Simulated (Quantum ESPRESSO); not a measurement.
# Grüneisen parameters and expansion of HfO2 (P2_1/c), part 3 of 8

Wanted: mode Grüneisen parameters of HfO2 and a free-energy fit over volumes.

Quantum ESPRESSO 7.5; DFT PBEsol, scalar-relativistic, plane waves, GBRV ultrasoft pseudopotentials.

So far. Step 2 (Probe on a coarse mesh): The start is under -3.4 GPa at this level and looks like an insulator or semiconductor on this mesh. Step 3 (Finding the static equilibrium): After the last step pw.x solved the final cell once more on a basis chosen for it, which moves the energy without moving the atoms.

### Step 4. Ground state at this cell

A tight ground state at this cell gives the energy of this member; its pressure is the stress at this cutoff, which can carry an offset from the finite basis.

The input, scf.in:

```
 &control
    calculation='scf',
    prefix='x',
    outdir='./tmp',
    pseudo_dir='./pseudo',
    tprnfor=.true.,
    tstress=.true.,
 /
 &system
    ibrav=0,
    nat=12,
    ntyp=2,
    ecutwfc=45.0,
    ecutrho=270.0,
    occupations='fixed',
    nbnd=50,
 /
 &electrons
    conv_thr=1.0d-12,
    mixing_beta=0.7,
    electron_maxstep=100,
 /
ATOMIC_SPECIES
 Hf    178.4900  Hf.upf
 O      15.9990  O.upf
CELL_PARAMETERS angstrom
     5.085145565    0.000000000   -0.011819251
     0.000000000    5.166866658    0.000000000
    -0.865110926    0.000000000    5.180557512
ATOMIC_POSITIONS crystal
 Hf     0.277237956   0.042680639   0.207679392
 Hf     0.722762044   0.542680639   0.292320608
 Hf     0.722762044   0.957319361   0.792320608
 Hf     0.277237956   0.457319361   0.707679392
 O      0.446978049   0.758288194   0.480771052
 O      0.553021951   0.258288194   0.019228948
 O      0.553021951   0.241711806   0.519228948
 O      0.446978049   0.741711806   0.980771052
 O      0.071745603   0.338265829   0.339994080
 O      0.928254397   0.838265829   0.160005920
 O      0.928254397   0.661734171   0.660005920
 O      0.071745603   0.161734171   0.839994080
K_POINTS automatic
 4 4 4 0 0 0
```

Started as:

```bash
$ OMP_NUM_THREADS=1 mpirun -n 8 pw.x -nk 8 -in scf.in > scf.out
```

The program printed:

```text
[banner, memory and clock lines left out]
Program PWSCF v.7.5

     Message from routine setup:
     using ibrav=0 with symmetry is DISCOURAGED, use correct ibrav instead

     G-vector sticks info

     bravais-lattice index     =            0
     lattice parameter (alat)  =       9.6096  a.u.
     unit-cell volume          =     918.1955 (a.u.)^3
     number of atoms/cell      =           12
     number of atomic types    =            2
     number of electrons       =        96.00
     number of Kohn-Sham states=           50
     kinetic-energy cutoff     =      45.0000  Ry
     charge density cutoff     =     270.0000  Ry
     scf convergence threshold =      1.0E-12
     mixing beta               =       0.7000
     number of iterations used =            8  plain     mixing
     Exchange-correlation= SLA  PW   PSX  PSC
                           (   1   4  10   8   0   0   0)

     celldm(1)=   9.609558  celldm(2)=   0.000000  celldm(3)=   0.000000
     celldm(4)=   0.000000  celldm(5)=   0.000000  celldm(6)=   0.000000

     crystal axes: (cart. coord. in units of alat)
               a(1) = (   0.999997   0.000000  -0.002324 )
               a(2) = (   0.000000   1.016068   0.000000 )
               a(3) = (  -0.170125   0.000000   1.018760 )

     reciprocal axes: (cart. coord. in units 2 pi/alat)
               b(1) = (  1.000391 -0.000000  0.167057 )
               b(2) = ( -0.000000  0.984186 -0.000000 )
               b(3) = (  0.002282 -0.000000  0.981966 )

     PseudoPot. # 1 for Hf read from file:
     ./pseudo/Hf.upf
     Pseudo is Ultrasoft + core correction, Zval = 12.0
     Using radial grid of  921 points,  8 beta functions with:
                l(1) =   0
                l(2) =   0
                l(3) =   0
                l(4) =   1
                l(5) =   1
                l(6) =   2
                l(7) =   2
                l(8) =   3
     Q(r) pseudized with  6 coefficients,  rinner =    1.200   1.200   1.200
                                                       1.200   1.200   1.200
                                                       1.200

     PseudoPot. # 2 for O  read from file:
     ./pseudo/O.upf
     Pseudo is Ultrasoft + core correction, Zval =  6.0
     Using radial grid of  737 points,  5 beta functions with:
                l(1) =   0
                l(2) =   0
                l(3) =   1
                l(4) =   1
                l(5) =   2
     Q(r) pseudized with  8 coefficients,  rinner =    0.900   0.900   0.900
                                                       0.900   0.900

     atomic species   valence    mass     pseudopotential
     Hf               12.00   178.49000     Hf( 1.00)
     O                 6.00    15.99900     O ( 1.00)

      4 Sym. Ops., with inversion, found ( 2 have fractional translation)

   Cartesian axes

     site n.     atom                  positions (alat units)
         1        Hf     tau(   1) = (   0.2419058   0.0433664   0.2109311  )
         2        Hf     tau(   2) = (   0.6730292   0.5514003   0.2961247  )
         3        Hf     tau(   3) = (   0.5879668   0.9727014   0.8055048  )
         4        Hf     tau(   4) = (   0.1568435   0.4646675   0.7203112  )
         5        O      tau(   5) = (   0.3651858   0.7704722   0.4887515  )
         6        O      tau(   6) = (   0.5497491   0.2624383   0.0183043  )
         7        O      tau(   7) = (   0.4646868   0.2455956   0.5276844  )
         8        O      tau(   8) = (   0.2801235   0.7536295   0.9981315  )
         9        O      tau(   9) = (   0.0139040   0.3437010   0.3462057  )
        10        O      tau(  10) = (   0.9010309   0.8517349   0.1608501  )
        11        O      tau(  11) = (   0.8159686   0.6723668   0.6702302  )
        12        O      tau(  12) = (  -0.0711583   0.1643329   0.8555857  )

     number of k points=    30
                       cart. coord. in units 2pi/alat
        k(    1) = (   0.0000000   0.0000000   0.0000000), wk =   0.0312500
        k(    2) = (   0.0005706   0.0000000   0.2454916), wk =   0.0625000
        k(    3) = (  -0.0011412   0.0000000  -0.4909832), wk =   0.0312500
        k(    4) = (   0.0000000   0.2460466   0.0000000), wk =   0.0625000
        k(    5) = (   0.0005706   0.2460466   0.2454916), wk =   0.1250000
        k(    6) = (  -0.0011412   0.2460466  -0.4909832), wk =   0.0625000
        k(    7) = (   0.0000000  -0.4920931   0.0000000), wk =   0.0312500
        k(    8) = (   0.0005706  -0.4920931   0.2454916), wk =   0.0625000
        k(    9) = (  -0.0011412  -0.4920931  -0.4909832), wk =   0.0312500
        k(   10) = (   0.2500977   0.0000000   0.0417643), wk =   0.0625000
        k(   11) = (   0.2506683   0.0000000   0.2872559), wk =   0.0625000
        k(   12) = (   0.2489566   0.0000000  -0.4492189), wk =   0.0625000
        k(   13) = (   0.2495272   0.0000000  -0.2037273), wk =   0.0625000
        k(   14) = (   0.2500977   0.2460466   0.0417643), wk =   0.1250000
        k(   15) = (   0.2506683   0.2460466   0.2872559), wk =   0.1250000
        k(   16) = (   0.2489566   0.2460466  -0.4492189), wk =   0.1250000
[...]
k(   23) = (  -0.4996249   0.0000000   0.1619630), wk =   0.0625000
        k(   24) = (  -0.5013367   0.0000000  -0.5745118), wk =   0.0312500
        k(   25) = (  -0.5001955   0.2460466  -0.0835286), wk =   0.0625000
        k(   26) = (  -0.4996249   0.2460466   0.1619630), wk =   0.1250000
        k(   27) = (  -0.5013367   0.2460466  -0.5745118), wk =   0.0625000
        k(   28) = (  -0.5001955  -0.4920931  -0.0835286), wk =   0.0312500
        k(   29) = (  -0.4996249  -0.4920931   0.1619630), wk =   0.0625000
        k(   30) = (  -0.5013367  -0.4920931  -0.5745118), wk =   0.0312500

     Dense  grid:    68807 G-vectors     FFT dimensions: (  54,  54,  54)

     Smooth grid:    37435 G-vectors     FFT dimensions: (  45,  48,  48)

     Initial potential from superposition of free atoms

     starting charge      88.0000, renormalised to      96.0000

     negative rho (up, down):  4.694E-01 0.000E+00
     Starting wfcs are   84 randomized atomic wfcs

     per-process dynamical memory:    85.1 Mb

     Self-consistent Calculation

     iteration #  1     ecut=    45.00 Ry     beta= 0.70
     Davidson diagonalization with overlap
     ethr =  1.00E-02,  avg # of iterations =  2.0

     negative rho (up, down):  4.424E-01 0.000E+00

     total energy              =    -892.81212164 Ry
     estimated scf accuracy    <       3.98130803 Ry

     iteration #  2     ecut=    45.00 Ry     beta= 0.70
     Davidson diagonalization with overlap
[...]
Davidson diagonalization with overlap
     ethr =  4.11E-13,  avg # of iterations =  3.8

     negative rho (up, down):  4.621E-01 0.000E+00

     total energy              =    -893.98599378 Ry
     estimated scf accuracy    <          5.4E-10 Ry

     iteration # 18     ecut=    45.00 Ry     beta= 0.70
     Davidson diagonalization with overlap
     ethr =  4.11E-13,  avg # of iterations =  2.6

     negative rho (up, down):  4.621E-01 0.000E+00

     total energy              =    -893.98599378 Ry
     estimated scf accuracy    <          4.2E-12 Ry

     iteration # 19     ecut=    45.00 Ry     beta= 0.70
     Davidson diagonalization with overlap
     ethr =  1.00E-13,  avg # of iterations =  2.0

     negative rho (up, down):  4.621E-01 0.000E+00

     total energy              =    -893.98599378 Ry
     estimated scf accuracy    <          3.4E-12 Ry

     iteration # 20     ecut=    45.00 Ry     beta= 0.70
     Davidson diagonalization with overlap
     ethr =  1.00E-13,  avg # of iterations =  1.0

     negative rho (up, down):  4.621E-01 0.000E+00

     End of self-consistent calculation

          k = 0.0000 0.0000 0.0000 (  4677 PWs)   bands (ev):

   -49.3265 -49.3041 -49.3005 -49.2995 -18.4715 -18.4375 -18.4142 -18.1912
   -18.1334 -18.0935 -18.0580 -18.0246 -17.9908 -17.9762 -17.9280 -17.8694
    -7.1815  -5.7807  -5.6052  -5.5813  -5.0055  -5.0038  -4.8604  -4.7606
     5.2798   5.3562   5.9138   6.1479   6.2461   6.6071   7.4574   7.7140
     7.8526   8.0429   8.0845   8.2949   8.7856   8.9384   8.9800   8.9985
     9.2156   9.7198   9.7384   9.8699  10.2888  10.3826  10.7095  10.9143
    15.3858  16.1349

          k = 0.0006 0.0000 0.2455 (  4699 PWs)   bands (ev):

   -49.3230 -49.3067 -49.3006 -49.3003 -18.4298 -18.3826 -18.3711 -18.2376
   -18.1843 -18.0637 -18.0597 -18.0456 -17.9947 -17.9681 -17.9383 -17.9323
    -6.9269  -5.7205  -5.7126  -5.5744  -5.1329  -4.9990  -4.9633  -4.7995
     5.4557   5.6826   6.2161   6.3011   6.5175   6.7799   7.1840   7.4909
     7.4921   7.9938   8.2430   8.3245   8.5146   8.8068   8.8862   9.0539
     9.3177   9.4188   9.5856   9.8956  10.0823  10.3036  10.5243  10.7061
    15.4823  15.8397

          k =-0.0011 0.0000-0.4910 (  4690 PWs)   bands (ev):

   -49.3146 -49.3146 -49.3007 -49.3007 -18.3276 -18.3276 -18.3081 -18.3081
   -18.1906 -18.1906 -18.0220 -18.0220 -18.0081 -18.0081 -17.9568 -17.9568
    -6.3036  -6.3036  -5.5887  -5.5887  -5.1073  -5.1073  -4.9395  -4.9395
     5.9511   5.9511   6.5214   6.5214   6.7105   6.7105   7.2680   7.2680
[...]
15.6415  15.6415

          k = 0.0000 0.2460 0.0000 (  4683 PWs)   bands (ev):

[...]
15.8697  16.0186

          k = 0.0006 0.2460 0.2455 (  4689 PWs)   bands (ev):

[...]
15.6775  15.9380

          k =-0.0011 0.2460-0.4910 (  4676 PWs)   bands (ev):

[...]
15.7125  15.7125

          k = 0.0000-0.4921 0.0000 (  4692 PWs)   bands (ev):

[...]
15.9030  15.9030

          k = 0.0006-0.4921 0.2455 (  4676 PWs)   bands (ev):

[...]
15.8906  15.8907

          k =-0.0011-0.4921-0.4910 (  4644 PWs)   bands (ev):

[...]
15.8334  15.8334

          k = 0.2501 0.0000 0.0418 (  4690 PWs)   bands (ev):

[...]
15.2944  15.7090

          k = 0.2507 0.0000 0.2873 (  4680 PWs)   bands (ev):

[...]
15.1863  15.7074

          k = 0.2490 0.0000-0.4492 (  4692 PWs)   bands (ev):

[...]
15.3621  15.5418

          k = 0.2495 0.0000-0.2037 (  4686 PWs)   bands (ev):

[...]
15.5596  15.6447

          k = 0.2501 0.2460 0.0418 (  4675 PWs)   bands (ev):

[...]
15.4207  15.8410

          k = 0.2507 0.2460 0.2873 (  4675 PWs)   bands (ev):

[...]
15.2468  15.9075

          k = 0.2490 0.2460-0.4492 (  4675 PWs)   bands (ev):

[...]
k = 0.2495 0.2460-0.2037 (  4687 PWs)   bands (ev):

[...]
k = 0.2501-0.4921 0.0418 (  4668 PWs)   bands (ev):

[...]
k = 0.2507-0.4921 0.2873 (  4662 PWs)   bands (ev):

[...]
k = 0.2490-0.4921-0.4492 (  4658 PWs)   bands (ev):

[...]
k = 0.2495-0.4921-0.2037 (  4676 PWs)   bands (ev):

[...]
k =-0.5002 0.0000-0.0835 (  4692 PWs)   bands (ev):

[...]
k =-0.4996 0.0000 0.1620 (  4684 PWs)   bands (ev):

[...]
15.0272  15.7093

          k =-0.5013 0.0000-0.5745 (  4680 PWs)   bands (ev):

[...]
15.2721  15.2721

          k =-0.5002 0.2460-0.0835 (  4700 PWs)   bands (ev):

[...]
15.2298  15.6379

          k =-0.4996 0.2460 0.1620 (  4679 PWs)   bands (ev):

[...]
15.2028  15.7655

          k =-0.5013 0.2460-0.5745 (  4690 PWs)   bands (ev):

[...]
15.3087  15.3087

          k =-0.5002-0.4921-0.0835 (  4692 PWs)   bands (ev):

[...]
15.6448  15.6448

          k =-0.4996-0.4921 0.1620 (  4688 PWs)   bands (ev):

[...]
7.9257   7.9257   8.1961   8.1961   8.3594   8.3594   9.0371   9.0371
     9.3624   9.3624   9.5841   9.5841   9.8104   9.8104  10.1387  10.1387
    15.5609  15.5609

          k =-0.5013-0.4921-0.5745 (  4668 PWs)   bands (ev):

   -49.3109 -49.3109 -49.3044 -49.3044 -18.4520 -18.4520 -18.4123 -18.4123
   -18.0490 -18.0490 -17.9897 -17.9897 -17.9835 -17.9835 -17.9182 -17.9182
    -6.2505  -6.2505  -5.8980  -5.8980  -4.9139  -4.9139  -4.8596  -4.8596
     6.2584   6.2584   6.4931   6.4931   6.8694   6.8694   7.2336   7.2336
     7.9296   7.9296   8.0477   8.0477   8.5302   8.5302   8.5436   8.5436
     9.2914   9.2914   9.6739   9.6739   9.8005   9.8005  10.1659  10.1659
    15.4646  15.4646

     highest occupied, lowest unoccupied level (ev):    10.9143   14.9072

!    total energy              =    -893.98599378 Ry
     estimated scf accuracy    <          8.3E-13 Ry

     The total energy is the sum of the following terms:
     one-electron contribution =    -134.18627446 Ry
     hartree contribution      =     122.89647491 Ry
     xc contribution           =    -359.66401373 Ry
     ewald contribution        =    -523.03218051 Ry

     convergence has been achieved in  20 iterations

     negative rho (up, down):  4.621E-01 0.000E+00

     Forces acting on atoms (cartesian axes, Ry/au):

     atom    1 type  1   force =     0.00000731   -0.00000534    0.00001898
     atom    2 type  1   force =    -0.00000731   -0.00000534   -0.00001898
     atom    3 type  1   force =    -0.00000731    0.00000534   -0.00001898
     atom    4 type  1   force =     0.00000731    0.00000534    0.00001898
     atom    5 type  2   force =     0.00001585    0.00000917   -0.00000515
     atom    6 type  2   force =    -0.00001585    0.00000917    0.00000515
     atom    7 type  2   force =    -0.00001585   -0.00000917    0.00000515
     atom    8 type  2   force =     0.00001585   -0.00000917   -0.00000515
     atom    9 type  2   force =     0.00000317    0.00000545    0.00000541
     atom   10 type  2   force =    -0.00000317    0.00000545   -0.00000541
     atom   11 type  2   force =    -0.00000317   -0.00000545   -0.00000541
     atom   12 type  2   force =     0.00000317   -0.00000545    0.00000541

     Total force =     0.000059     Total SCF correction =     0.000000

     Computing stress (Cartesian axis) and pressure

     negative rho (up, down):  4.621E-01 0.000E+00
          total   stress  (Ry/bohr**3)                   (kbar)     P=        0.12
   0.00000104   0.00000000  -0.00000014            0.15        0.00       -0.02
   0.00000000   0.00000064   0.00000000            0.00        0.09        0.00
  -0.00000014   0.00000000   0.00000072           -0.02        0.00        0.11

     XML data file, charge density, pseudopotentials, collected wavefunctions
```

It took 56 s on 8 MPI ranks of Arm Neoverse V1, shared host; 7.5 min of CPU time.

Numbers from this step:

```yaml
pressure: 0.01167 GPa
```

On a basis chosen for the relaxed cell the pressure is 0.012 GPa, small enough for phonons.

### Step 5. Born charges and dielectric tensor

In a polar crystal the Born charges and ε∞ give the long-range dipole term that a finite supercell misses. They are those of this k-mesh and were not tested on a denser one; where the gap is small they converge slowly, and the LO modes with them.

The input, ph.in:

```
phonons
 &inputph
    prefix='x',
    outdir='./tmp',
    fildyn='x.dyn',
    tr2_ph=1.0d-18,
    epsil=.true.,
 /
0.000000000 0.000000000 0.000000000
```

scf.in is that of step 4.

Started as:

```bash
$ OMP_NUM_THREADS=1 mpirun -n 8 ph.x -nk 8 -in ph.in > ph.out
```

The program printed:

```text
[banner, memory and clock lines left out]
Program PHONON v.7.5

     ./tmp/x.save/

     IMPORTANT: XC functional enforced from input :
     Exchange-correlation= PBESOL
                           (   1   4  10   8   0   0   0)
     Any further DFT definition will be discarded
     Please, verify this is what you really want

     G-vector sticks info

     negative rho (up, down):  4.621E-01 0.000E+00
     Reading collected, re-writing distributed wavefunctions in ./tmp/

     Number and degeneracy of irreps per q-point
       N         xq(1)         xq(2)         xq(3)   N irreps
       1   0.000000000   0.000000000   0.000000000      36
     No degeneracy

     Calculation of q =    0.0000000   0.0000000   0.0000000

     phonons

     bravais-lattice index     =            0
     lattice parameter (alat)  =       9.6096  a.u.
     unit-cell volume          =     918.1955 (a.u.)^3
     number of atoms/cell      =           12
     number of atomic types    =            2
     kinetic-energy cut-off    =      45.0000  Ry
     charge density cut-off    =     270.0000  Ry
     convergence threshold     =      1.0E-18
     beta                      =       0.7000
     number of iterations used =            4
     Exchange-correlation= PBESOL
                           (   1   4  10   8   0   0   0)

     celldm(1)=    9.60956  celldm(2)=    0.00000  celldm(3)=    0.00000
     celldm(4)=    0.00000  celldm(5)=    0.00000  celldm(6)=    0.00000

     crystal axes: (cart. coord. in units of alat)
               a(1) = (  1.0000  0.0000 -0.0023 )
               a(2) = (  0.0000  1.0161  0.0000 )
               a(3) = ( -0.1701  0.0000  1.0188 )

     reciprocal axes: (cart. coord. in units 2 pi/alat)
               b(1) = (  1.0004 -0.0000  0.1671 )
               b(2) = ( -0.0000  0.9842 -0.0000 )
               b(3) = (  0.0023 -0.0000  0.9820 )

     Atoms inside the unit cell:

     Cartesian axes

     site n.  atom      mass           positions (alat units)
        1  Hf    178.4900   tau(    1) = (    0.24191    0.04337    0.21093  )
        2  Hf    178.4900   tau(    2) = (    0.67303    0.55140    0.29612  )
        3  Hf    178.4900   tau(    3) = (    0.58797    0.97270    0.80550  )
[...]
11  O      15.9990   tau(   11) = (    0.81597    0.67237    0.67023  )
       12  O      15.9990   tau(   12) = (   -0.07116    0.16433    0.85559  )

     Computing dynamical matrix for
                    q = (   0.0000000   0.0000000   0.0000000 )

      5 Sym.Ops. (with q -> -q+G )

     G cutoff =  631.5546  (  68807 G-vectors)     FFT grid: ( 54, 54, 54)
     G cutoff =  421.0364  (  37435 G-vectors)  smooth grid: ( 45, 48, 48)
     number of k points=    30
                       cart. coord. in units 2pi/alat
        k(    1) = (   0.0000000   0.0000000   0.0000000), wk =   0.0312500
[...]
Ex  (        5.31470        0.38069        0.22003 )
      Ey  (        0.13547        5.30495       -0.16618 )
      Ez  (        0.22998       -0.35555        4.78259 )
           atom    3  Hf    Mean Z*:        5.13408
      Ex  (        5.31470       -0.38069        0.22003 )
      Ey  (       -0.13547        5.30495        0.16618 )
      Ez  (        0.22998        0.35555        4.78259 )
[...]
atom    5  O     Mean Z*:       -2.54528
[...]
atom    6  O     Mean Z*:       -2.54528
[...]
atom    7  O     Mean Z*:       -2.54528
[...]
Ex  (       -2.94298        1.04710       -0.21965 )
      Ey  (        1.28022       -2.57983       -0.65469 )
      Ez  (       -0.18590       -0.65440       -2.24638 )
[...]
Ex  (       -2.94298       -1.04710       -0.21965 )
      Ey  (       -1.28022       -2.57983        0.65469 )
      Ez  (       -0.18590        0.65440       -2.24638 )

          Effective charges Sum: Mean:       -0.00371
             -0.00281        0.00000        0.00173
              0.00000       -0.00492       -0.00000
              0.00150        0.00000       -0.00341

          Effective charges (d Force / dE) in cartesian axis with asr applied:
[...]
E*x (        5.31494       -0.38069        0.21990 )
      E*y (       -0.13547        5.30536        0.16618 )
      E*z (        0.22983        0.35555        4.78287 )
[...]
E*x (        5.31494        0.38069        0.21990 )
      E*y (        0.13547        5.30536       -0.16618 )
      E*z (        0.22983       -0.35555        4.78287 )
           atom    3  Hf    Mean Z*:        5.13439
      E*x (        5.31494       -0.38069        0.21990 )
      E*y (       -0.13547        5.30536        0.16618 )
      E*z (        0.22983        0.35555        4.78287 )
           atom    4  Hf    Mean Z*:        5.13439
[...]
atom   11  O     Mean Z*:       -2.58942
      E*x (       -2.94275        1.04710       -0.21977 )
      E*y (        1.28022       -2.57942       -0.65469 )
      E*z (       -0.18604       -0.65440       -2.24609 )
           atom   12  O     Mean Z*:       -2.58942
      E*x (       -2.94275       -1.04710       -0.21977 )
      E*y (       -1.28022       -2.57942        0.65469 )
      E*z (       -0.18604        0.65440       -2.24609 )

     Representation #   1 mode #   1

     Self-consistent Calculation

[...]
End of self-consistent calculation

     Convergence has been achieved

     Representation #   2 mode #   2

     Self-consistent Calculation

[...]
End of self-consistent calculation

     Convergence has been achieved

     Representation #   3 mode #   3

     Self-consistent Calculation

[...]
End of self-consistent calculation

     Convergence has been achieved

[...]
End of self-consistent calculation

     Convergence has been achieved

     Representation #   9 mode #   9

     Self-consistent Calculation

[...]
End of self-consistent calculation

     Convergence has been achieved

     Representation #  10 mode #  10

     Self-consistent Calculation

[...]
thresh= 1.177E-06 alpha_mix =  0.700 |ddv_scf|^2 =  1.587E-11

      thresh= 3.984E-07 alpha_mix =  0.700 |ddv_scf|^2 =  2.640E-12
```

Wall time 47 min (8 MPI ranks).

The run was cut off at its time limit.

(Continued in part 4 of 8.)

[Logs are printed without paths, hosts, clocks, repeated set-up lines and the standing remarks that a program may print on its own settings, such as how far it seeks lower states.]

[Hosts, paths, dates, database ids (printed as entryN), source tags and the programs' standing remarks are cut or masked in the printed files.]

[A step with changed settings may run another functional than the one named; its input shows which.]

[Of the runs on displaced cells, only some may be shown.]
